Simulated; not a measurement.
# Residual resistivity of an alloy: Ir(111) with 4 layers of random Ir-Nb, 2x2

How strongly does chemical disorder scatter in Ir(111) with 4 layers of random Ir-Nb, 2x2?

Method: plane-wave DFT, PBE, PAW files; ballistic transport by layer matching (Landauer), zero bias; PAW set soft_1.

### 1. Set-up

The cell holds 40 atoms: 38 Ir and 2 Nb. Its edges and angles: a = 5.430 Å, b = 5.430 Å, c = 22.222 Å, α = 93.5°, β = 86.5°, γ = 120.0°. It derives from Ir. Regions: lead, 24 atoms (24 Ir); scattering region, 16 atoms (14 Ir and 2 Nb). The structure is stacked along c, and the current runs across the ab planes.

### 2. With 4 alloy layers

In 4 layers a share of 0.125 of the sites is given to Nb at random. The layers about the cell's end stay perfect and serve as the lead. Energies from -0.05 to 0.05 eV in steps of 0.05 eV are too few for the program's thermal sum, so it prints no conductance; for a metal the transmission near the Fermi level serves, at a fraction of the cost.

Contents of input.yaml:

```yaml
crystal:
  lattice:
    - [5.4297315514, 0.0, 0.0]
    - [-2.7148657757, 4.7022854592, 0.0]
    - [1.3574328878, -0.7837142432, 22.1667862353]
  atoms:
    - { symbol: Ir, position: [0.9916666667, 0.0083333333, 0.05] }
    - { symbol: Ir, position: [0.9916666667, 0.5083333333, 0.05] }
    - { symbol: Ir, position: [0.4916666667, 0.0083333333, 0.05] }
    - { symbol: Ir, position: [0.4916666667, 0.5083333333, 0.05] }
    - { symbol: Ir, position: [0.1416666667, 0.3583333333, 0.15] }
    - { symbol: Ir, position: [0.1416666667, 0.8583333333, 0.15] }
    - { symbol: Ir, position: [0.6416666667, 0.3583333333, 0.15] }
    - { symbol: Ir, position: [0.6416666667, 0.8583333333, 0.15] }
    - { symbol: Ir, position: [0.2916666667, 0.2083333333, 0.25] }
    - { symbol: Ir, position: [0.2916666667, 0.7083333333, 0.25] }
    - { symbol: Ir, position: [0.7916666667, 0.2083333333, 0.25] }
    - { symbol: Ir, position: [0.7916666667, 0.7083333333, 0.25] }
    - { symbol: Ir, position: [0.9416666667, 0.0583333333, 0.35] }
    - { symbol: Ir, position: [0.9416666667, 0.5583333333, 0.35] }
    - { symbol: Ir, position: [0.4416666667, 0.0583333333, 0.35] }
    - { symbol: Ir, position: [0.4416666667, 0.5583333333, 0.35] }
    - { symbol: Ir, position: [0.0916666667, 0.4083333333, 0.45] }
    - { symbol: Ir, position: [0.0916666667, 0.9083333333, 0.45] }
    - { symbol: Ir, position: [0.5916666667, 0.4083333333, 0.45] }
    - { symbol: Ir, position: [0.5916666667, 0.9083333333, 0.45] }
    - { symbol: Ir, position: [0.2416666667, 0.2583333333, 0.55] }
    - { symbol: Ir, position: [0.2416666667, 0.7583333333, 0.55] }
    - { symbol: Ir, position: [0.7416666667, 0.2583333333, 0.55] }
    - { symbol: Ir, position: [0.7416666667, 0.7583333333, 0.55] }
    - { symbol: Nb, position: [0.8916666667, 0.1083333333, 0.65] }
    - { symbol: Ir, position: [0.8916666667, 0.6083333333, 0.65] }
    - { symbol: Ir, position: [0.3916666667, 0.1083333333, 0.65] }
    - { symbol: Nb, position: [0.3916666667, 0.6083333333, 0.65] }
    - { symbol: Ir, position: [0.0416666667, 0.4583333333, 0.75] }
    - { symbol: Ir, position: [0.0416666667, 0.9583333333, 0.75] }
    - { symbol: Ir, position: [0.5416666667, 0.4583333333, 0.75] }
    - { symbol: Ir, position: [0.5416666667, 0.9583333333, 0.75] }
    - { symbol: Ir, position: [0.1916666667, 0.3083333333, 0.85] }
    - { symbol: Ir, position: [0.1916666667, 0.8083333333, 0.85] }
    - { symbol: Ir, position: [0.6916666667, 0.3083333333, 0.85] }
    - { symbol: Ir, position: [0.6916666667, 0.8083333333, 0.85] }
    - { symbol: Ir, position: [0.8416666667, 0.1583333333, 0.95] }
    - { symbol: Ir, position: [0.8416666667, 0.6583333333, 0.95] }
    - { symbol: Ir, position: [0.3416666667, 0.1583333333, 0.95] }
    - { symbol: Ir, position: [0.3416666667, 0.6583333333, 0.95] }
kpoints:
  mp_grid: { grid: [5, 5, 1] }
hamiltonian:
  xc: pbe
  pseudopotentials: { kind: paw, paw: { folder: soft_1 } }
scf:
  occupations: { method: fermi_dirac, width: 0.1 }
output:
  transmission:
    leads: [[0, 4]]
    kmesh: [10, 10]
    e_range: [-0.05, 0.05]
    de: 0.05
  write_potential: true
  write_density: true
  volumetric_format: npy
```

On the command line:

```console
$ dft run input.yaml --threads 4 --pin off --max-ram 15360MiB --backend cpu --events-out ev --progress --plain --runs-dir out
```

Numbers of over 12 decimals in the logs are rounded to 6 here.

Output:

```text
Engine: dft, x86_64-unknown-linux-gnu
Pseudopotentials: kind: paw
Pseudopotential: Ir, paw, valence charge 17, recommended cutoff 420 eV (normal), soft_1/Ir.paw
Pseudopotential: Nb, paw, valence charge 13, recommended cutoff 420 eV (normal), soft_1/Nb.paw
Functional definition: PBE
  parameter kappa = 0.804
  parameter beta = 0.066725
  exchange = pbe_x(kappa = kappa, mu = beta*pi^2/3)
  correlation = pbe_c(beta = beta)
Crystal: 40 atoms, lattice volume = 565.966 Å³
Basis set: ecut = 420 eV, 11009 PW (Γ)
Bands: 404, of which v1, the nominal top of the filled ones, is band 336 counted from 1 (335 counted from 0)
Symmetry: 8 space group operations
Space group: P2/m (ITA 10), of the structure as read, at distance tolerance 8.3e-5 Å
k-points: 9 of 25
Non-local potential: Ir, projectors of the file, l = 0: 3, l = 1: 2, l = 2: 2, l = 3: 1
Non-local potential: Nb, projectors of the file, l = 0: 3, l = 1: 2, l = 2: 2, l = 3: 1
PAW form: soft (Blöchl's): semilocal exchange-correlation on the pseudo side does not see the compensation charge
PAW one-centre angular grid: Ir, 590 points (default); XC on 64 Gauss nodes
PAW one-centre angular grid: Nb, 590 points (default); XC on 64 Gauss nodes
Initial density: superposition of atomic densities (chi_scale 0.1, normalization cell, long waves of neutral atoms (reshape's long-wave potential 3.89 eV rms, cloud 3.05 Å wide))
Initial wavefunctions: pseudopotential atomic-orbital guess
Functional: x = pbe(κ = 0.804, μ = 0.219515), c = pbe(β = 0.066725)
SCF iter   1: F=—  HF=-462720.928631 eV  |F-HF|=—  |Δ(HF+E_count)|=         —  Δρ=7.99e-2  dr2=4.52e2  ethr=3.10e-3  ⟨swp⟩=5.0  Hψ=11606  notcnv=0  defer=24
preconditioner: auto → Kerker (q_TF=auto, 2.808 Å⁻¹)  [metal: Δε(μ)=0.023 eV  Ē_g=6.880 eV  σ=0.100 eV  W_gap=0.06  n_scr=228 (ndim 8)  ℏωp=29.3 eV  f_vac=0.000  D(μ)=31.05/eV (n_scr^D=308)]
SCF iter   2: F=—  HF=-462712.665689 eV  |F-HF|=—  |Δ(HF+E_count)|=    8.26e0  Δρ=4.66e-2  dr2=2.07e2  ethr=3.10e-3  ⟨swp⟩=2.0  Hψ=4466  notcnv=0  defer=157
SCF iter   3: F=—  HF=-462707.399446 eV  |F-HF|=—  |Δ(HF+E_count)|=    5.27e0  Δρ=8.85e-3  dr2=7.20e0  ethr=3.10e-3  ⟨swp⟩=2.9  Hψ=7029  notcnv=0  defer=162
SCF iter   4: F=—  HF=-462707.152447 eV  |F-HF|=—  |Δ(HF+E_count)|=   2.47e-1  Δρ=2.25e-3  dr2=4.04e-1  ethr=1.07e-3  ⟨swp⟩=2.0  Hψ=4057  notcnv=0  defer=163
SCF iter   5: F=—  HF=-462707.144133 eV  |F-HF|=—  |Δ(HF+E_count)|=   8.31e-3  Δρ=7.64e-4  dr2=5.11e-2  ethr=6.02e-5  ⟨swp⟩=1.0  Hψ=3535  notcnv=0  defer=164
SCF iter   6: F=—  HF=-462707.142565 eV  |F-HF|=—  |Δ(HF+E_count)|=   1.57e-3  Δρ=2.00e-4  dr2=2.72e-3  ethr=7.61e-6  ⟨swp⟩=1.0  Hψ=3455  notcnv=0  defer=164
SCF iter   7: F=—  HF=-462707.142515 eV  |F-HF|=—  |Δ(HF+E_count)|=   5.05e-5  Δρ=4.98e-5  dr2=1.87e-4  ethr=4.04e-7  ⟨swp⟩=1.1  Hψ=3456  notcnv=0  defer=164
SCF iter   8: F=—  HF=-462707.142449 eV  |F-HF|=—  |Δ(HF+E_count)|=   6.62e-5  Δρ=1.46e-5  dr2=1.63e-5  ethr=2.79e-8  ⟨swp⟩=1.1  Hψ=3458  notcnv=0  defer=164
SCF iter   9: F=—  HF=-462707.142796 eV  |F-HF|=—  |Δ(HF+E_count)|=   3.47e-4  Δρ=4.75e-6  dr2=9.53e-7  ethr=2.42e-9  ⟨swp⟩=1.1  Hψ=3513  notcnv=0  defer=164
SCF iter  10: F=-462707.142795 eV  HF=-462707.142796 eV  |F-HF|=5.64e-8  |Δ(HF+E_count)|=   3.11e-8  Δρ=1.01e-6  dr2=5.93e-8  ethr=1.49e-11  ⟨swp⟩=9.1  Hψ=10020  notcnv=0
SCF 1 converged in 10 iterations: F = -462707.142795 eV  dr2 = 5.93e-8
  greatest PAW one-centre occupation: 1.000 electrons in one spin orbital (limit 2), on the Ir atom at site 26 (counted from 0), in its partial waves of l = 0
transmission: 124 of 1240 steps passed
transmission: 248 of 1240 steps passed
[...]
transmission: 1240 of 1240 steps passed
SCF converged after 10 iterations
Free energy (F): -462707.142795 eV
Harris-Foulkes:  -462707.142796 eV  (|F-HF|=5.64e-8)
Internal energy: -462706.029889 eV  (E = F + TS)
E sigma→0 (E₀):  -462706.586342 eV
Entropy (-TS):   -1.112906 eV (-27.823 meV/atom)
Fermi energy:    25.705483 eV
--- Per-component energies (eV) ---
  E_band       = -3157.962330
  E_kinetic    = 21307.956742
  E_local      = -43616.458967  (includes V_loc(G=0)·N_el)
  E_nonlocal   = 7403.751561
  E_hartree    = 16414.204657
  E_xc         = -9102.936091
  E_vxc        = -10185.869050  (∫ρ·V_xc dr)
  E_paw        = -358241.735496  (= ΣΔE_a)
  E_vpaw       = -10895.774095  (= ΣTr[D̂ρ^β])
  E_aug_tail   = 0.013124  (compensation charges beyond the density's cutoff)
  E_ewald      = -96870.825420
  E_smearing   = -1.112906  (= −TS)
  E_closure    = -0.000000  (closes the sum)
  Σ components = -462707.142795   (vs F -462707.142795, Δ=0.00e0)
--- Band table (eV; the first three rows and the last of 9) ---
  k-point 0: bands = [... 332 lower, 26.4379, 26.4414, 26.5945, 26.5951, 26.5962, 26.6183, 26.6310, 26.6336, ... 64 higher]
  k-point 1: bands = [... 332 lower, 25.9830, 25.9836, 26.0405, 26.0567, 26.0769, 26.0815, 26.1738, 26.2151, ... 64 higher]
  k-point 2: bands = [... 332 lower, 25.0158, 25.1218, 25.2274, 25.2489, 25.3056, 25.3089, 25.4291, 25.4501, ... 64 higher]
  k-point 8: bands = [... 332 lower, 25.0352, 25.0679, 25.1187, 25.1752, 25.1983, 25.2417, 25.2522, 25.4559, ... 64 higher]
--- Transmission ---
  basis      : 223 plane waves across, 40 finite elements along
  points     : 31, standing for a mesh of 10 x 10
  energies   : 3 from -0.050000 to 0.050000 eV about the Fermi level, 0.050000 eV apart; the leads are filled to 0.000000 eV, and channels, transmission and decay are at 0.000000 eV
  crystal 0  : Ir4, at the sites [0, 4], period 2.2167 Å, over 19.95 Å; its Hamiltonian steps by up to 2.9 meV
    offset         : up to 0.0000 Å between an atom of the period and one for which it stands
    channels       : 5.780000e0 a spin
    conductance    : none, the energies end too early or step too widely for 300 K: set another output.transmission.e_range or a lower de, or, where they end at an eighth of basis.ecutwfc, a higher one
  junction   : crystal 0 to crystal 0, 3.74 to 23.69 Å
    transmission   : 3.254849e0 a spin
    conductance    : none, the energies end too early or step too widely for 300 K: set another output.transmission.e_range or a lower de, or, where they end at an eighth of basis.ecutwfc, a higher one
```

Elapsed: 3.2 min, on 4 threads of AMD EPYC 7R13 (Zen 3), shared host; peak memory 4.5 GiB; 11 min of CPU time.

Reading the cycles: dr2 is the Hartree energy of the density residual (eV), the measure of convergence; HF is the Harris–Foulkes estimate of the energy, which meets the free energy F at convergence.

This step gave:

```
free energy                                    : -462707.1428 eV
energy at zero smearing                        : -462706.5863 eV
Fermi energy                                   : 25.71 eV
cell area                                      : 25.53 Å²
transmission per spin nearest the Fermi level  : 3.255
open channels per spin nearest the Fermi level : 5.78
step of the lead's potential                   : 2.9 meV
```

Per spin. Transmission, zone mean against energy, zero at the Fermi level:

```
energy (eV)  transmission, zone mean
    -0.0500                     3.30
     0.0000                     3.25
     0.0500                     3.25
```

Per spin. Open channels, zone mean, lead against energy, zero at the Fermi level:

```
energy (eV)  open channels, zone mean, lead
    -0.0500                             5.9
     0.0000                            5.78
     0.0500                            6.14
```

Transmission over k1 and k2. At 0.0000 eV from the Fermi level.

Ten even steps from '0' (2.12) to '9' (5.32):
```
2111133343
0125632114
1152136213
4161993623
3333999333
4326399161
1312631251
0411236521
2343331111
1201434102
```
Columns: k1 (b1) from -0.5 to 0.4; rows upwards: k2 (b2) from -0.5 to 0.4.

Open channels over k1 and k2. At 0.0000 eV from the Fermi level.

Ten even steps from '0' (4.00) to '9' (8.00):
```
5520255555
2257752255
2072227025
5272992725
5552999255
5527299272
2520722270
2552257752
5555552025
5522555225
```
Columns: k1 (b1) from -0.5 to 0.4; rows upwards: k2 (b2) from -0.5 to 0.4.

Over the solved energies the transmission per spin lies between 3.25 and 3.30, out of 5.94 channels of the lead on average (up to 6.14).

### 3. With 8 alloy layers

In 8 layers a share of 0.125 of the sites is given to Nb at random. A fresh draw is used; the growth of the resistance with length is what counts.

System of this step: Ir(111) with 8 layers of random Ir-Nb, 2x2. The cell holds 56 atoms: 52 Ir and 4 Nb. Cell: a = 5.430 Å, b = 5.430 Å, c = 31.073 Å, α = 87.5°, β = 92.5°, γ = 120.0°. It derives from Ir. Regions: lead, 24 atoms (24 Ir); scattering region, 32 atoms (28 Ir and 4 Nb). The structure is stacked along c, and the current runs across the ab planes.

Contents of input.yaml:

```yaml
crystal:
  lattice:
    - [5.4297315514, 0.0, 0.0]
    - [-2.7148657757, 4.7022854592, 0.0]
    - [-1.3574328878, 0.7837142432, 31.0335007294]
  atoms:
    - { symbol: Ir, position: [0.005952381, 0.994047619, 0.0357142857] }
    - { symbol: Ir, position: [0.005952381, 0.494047619, 0.0357142857] }
    - { symbol: Ir, position: [0.505952381, 0.994047619, 0.0357142857] }
    - { symbol: Ir, position: [0.505952381, 0.494047619, 0.0357142857] }
    - { symbol: Ir, position: [0.1845238095, 0.3154761905, 0.1071428571] }
    - { symbol: Ir, position: [0.1845238095, 0.8154761905, 0.1071428571] }
    - { symbol: Ir, position: [0.6845238095, 0.3154761905, 0.1071428571] }
    - { symbol: Ir, position: [0.6845238095, 0.8154761905, 0.1071428571] }
    - { symbol: Ir, position: [0.3630952381, 0.1369047619, 0.1785714286] }
    - { symbol: Ir, position: [0.3630952381, 0.6369047619, 0.1785714286] }
    - { symbol: Ir, position: [0.8630952381, 0.1369047619, 0.1785714286] }
    - { symbol: Ir, position: [0.8630952381, 0.6369047619, 0.1785714286] }
    - { symbol: Ir, position: [0.0416666667, 0.9583333333, 0.25] }
    - { symbol: Ir, position: [0.0416666667, 0.4583333333, 0.25] }
    - { symbol: Nb, position: [0.5416666667, 0.9583333333, 0.25] }
    - { symbol: Ir, position: [0.5416666667, 0.4583333333, 0.25] }
    - { symbol: Ir, position: [0.2202380952, 0.2797619048, 0.3214285714] }
    - { symbol: Ir, position: [0.2202380952, 0.7797619048, 0.3214285714] }
    - { symbol: Ir, position: [0.7202380952, 0.2797619048, 0.3214285714] }
    - { symbol: Ir, position: [0.7202380952, 0.7797619048, 0.3214285714] }
    - { symbol: Ir, position: [0.3988095238, 0.1011904762, 0.3928571429] }
    - { symbol: Ir, position: [0.3988095238, 0.6011904762, 0.3928571429] }
    - { symbol: Ir, position: [0.8988095238, 0.1011904762, 0.3928571429] }
    - { symbol: Ir, position: [0.8988095238, 0.6011904762, 0.3928571429] }
    - { symbol: Ir, position: [0.0773809524, 0.9226190476, 0.4642857143] }
    - { symbol: Ir, position: [0.0773809524, 0.4226190476, 0.4642857143] }
    - { symbol: Ir, position: [0.5773809524, 0.9226190476, 0.4642857143] }
    - { symbol: Ir, position: [0.5773809524, 0.4226190476, 0.4642857143] }
    - { symbol: Nb, position: [0.255952381, 0.244047619, 0.5357142857] }
    - { symbol: Ir, position: [0.255952381, 0.744047619, 0.5357142857] }
    - { symbol: Ir, position: [0.755952381, 0.244047619, 0.5357142857] }
    - { symbol: Ir, position: [0.755952381, 0.744047619, 0.5357142857] }
    - { symbol: Ir, position: [0.4345238095, 0.0654761905, 0.6071428571] }
    - { symbol: Ir, position: [0.4345238095, 0.5654761905, 0.6071428571] }
    - { symbol: Ir, position: [0.9345238095, 0.0654761905, 0.6071428571] }
    - { symbol: Ir, position: [0.9345238095, 0.5654761905, 0.6071428571] }
    - { symbol: Ir, position: [0.1130952381, 0.8869047619, 0.6785714286] }
    - { symbol: Ir, position: [0.1130952381, 0.3869047619, 0.6785714286] }
    - { symbol: Nb, position: [0.6130952381, 0.8869047619, 0.6785714286] }
    - { symbol: Ir, position: [0.6130952381, 0.3869047619, 0.6785714286] }
    - { symbol: Ir, position: [0.2916666667, 0.2083333333, 0.75] }
    - { symbol: Ir, position: [0.2916666667, 0.7083333333, 0.75] }
    - { symbol: Ir, position: [0.7916666667, 0.2083333333, 0.75] }
    - { symbol: Nb, position: [0.7916666667, 0.7083333333, 0.75] }
    - { symbol: Ir, position: [0.4702380952, 0.0297619048, 0.8214285714] }
    - { symbol: Ir, position: [0.4702380952, 0.5297619048, 0.8214285714] }
    - { symbol: Ir, position: [0.9702380952, 0.0297619048, 0.8214285714] }
    - { symbol: Ir, position: [0.9702380952, 0.5297619048, 0.8214285714] }
    - { symbol: Ir, position: [0.1488095238, 0.8511904762, 0.8928571429] }
    - { symbol: Ir, position: [0.1488095238, 0.3511904762, 0.8928571429] }
    - { symbol: Ir, position: [0.6488095238, 0.8511904762, 0.8928571429] }
    - { symbol: Ir, position: [0.6488095238, 0.3511904762, 0.8928571429] }
    - { symbol: Ir, position: [0.3273809524, 0.1726190476, 0.9642857143] }
    - { symbol: Ir, position: [0.3273809524, 0.6726190476, 0.9642857143] }
    - { symbol: Ir, position: [0.8273809524, 0.1726190476, 0.9642857143] }
    - { symbol: Ir, position: [0.8273809524, 0.6726190476, 0.9642857143] }
kpoints:
  mp_grid: { grid: [5, 5, 1] }
hamiltonian:
  xc: pbe
  pseudopotentials: { kind: paw, paw: { folder: soft_1 } }
scf:
  occupations: { method: fermi_dirac, width: 0.1 }
output:
  transmission:
    leads: [[0, 4]]
    kmesh: [10, 10]
    e_range: [-0.05, 0.05]
    de: 0.05
  write_potential: true
  write_density: true
  volumetric_format: npy
```

Output:

```text
[...]
Crystal: 56 atoms, lattice volume = 792.352 Å³
Basis set: ecut = 420 eV, 15385 PW (Γ)
Bands: 562, of which v1, the nominal top of the filled ones, is band 468 counted from 1 (467 counted from 0)
Symmetry: 2 space group operations
[...]
k-points: 9 of 25 (time reversal used)
[...]
SCF iter   1: F=—  HF=-638946.122410 eV  |F-HF|=—  |Δ(HF+E_count)|=         —  Δρ=7.28e-2  dr2=4.08e2  ethr=3.10e-3  ⟨swp⟩=5.0  Hψ=15613  notcnv=0  defer=62
[...]
SCF iter  10: F=-638932.033317 eV  HF=-638932.033317 eV  |F-HF|=8.17e-8  |Δ(HF+E_count)|=   3.50e-8  Δρ=8.37e-7  dr2=8.50e-8  ethr=1.07e-11  ⟨swp⟩=8.7  Hψ=12351  notcnv=0
SCF 1 converged in 10 iterations: F = -638932.033317 eV  dr2 = 8.50e-8
[...]
transmission: 175 of 1736 steps passed
transmission: 349 of 1736 steps passed
[...]
transmission: 1736 of 1736 steps passed
SCF converged after 10 iterations
Free energy (F): -638932.033317 eV
[...]
Internal energy: -638930.617156 eV  (E = F + TS)
E sigma→0 (E₀):  -638931.325236 eV
Entropy (-TS):   -1.416161 eV (-25.289 meV/atom)
Fermi energy:    25.671773 eV
[...]
--- Band table (eV; the first three rows and the last of 9) ---
  k-point 0: bands = [... 464 lower, 26.5583, 26.5658, 26.5687, 26.5744, 26.5747, 26.6101, 26.6230, 26.6412, ... 90 higher]
  k-point 1: bands = [... 464 lower, 26.0146, 26.0277, 26.0502, 26.0596, 26.0903, 26.0953, 26.1149, 26.1196, ... 90 higher]
  k-point 2: bands = [... 464 lower, 25.0645, 25.0819, 25.1692, 25.1904, 25.2404, 25.2859, 25.4012, 25.4250, ... 90 higher]
  k-point 8: bands = [... 464 lower, 25.0039, 25.0514, 25.0705, 25.1946, 25.2181, 25.2415, 25.3904, 25.4121, ... 90 higher]
--- Transmission ---
  basis      : 223 plane waves across, 56 finite elements along
  points     : 31, standing for a mesh of 10 x 10
[...]
channels       : 5.900000e0 a spin
[...]
junction   : crystal 0 to crystal 0, 0.70 to 29.51 Å
    transmission   : 2.859711e0 a spin
[...]
```

Wall time 6.2 min (4 threads); peak memory 8.1 GiB.

This step gave:

```yaml
free_energy: -638932.0333 eV
energy_at_zero_smearing: -638931.3252 eV
fermi_energy: 25.67 eV
transmission_per_spin_nearest_the_fermi_level: 2.860
open_channels_per_spin_nearest_the_fermi_level: 5.9
step_of_the_lead_s_potential: 58.7 meV
```

Per spin. Table of transmission, zone mean by energy, zero at the Fermi level:

```
energy (eV)  transmission, zone mean
    -0.0500                     2.87
     0.0000                     2.86
     0.0500                     2.81
```

Over the solved energies the transmission per spin lies between 2.81 and 2.87, out of 6.01 channels of the lead on average (up to 6.22). The log calls the step of a lead's potential too much.

(Continued in part 2 of 2.)

[Logs are printed without paths, hosts, clocks, repeated set-up lines and the standing remarks that a program may print on its own settings, such as how far it seeks lower states.]

[Hosts, paths, dates, database ids (printed as entryN), source tags and the programs' standing remarks are cut or masked in the printed files.]
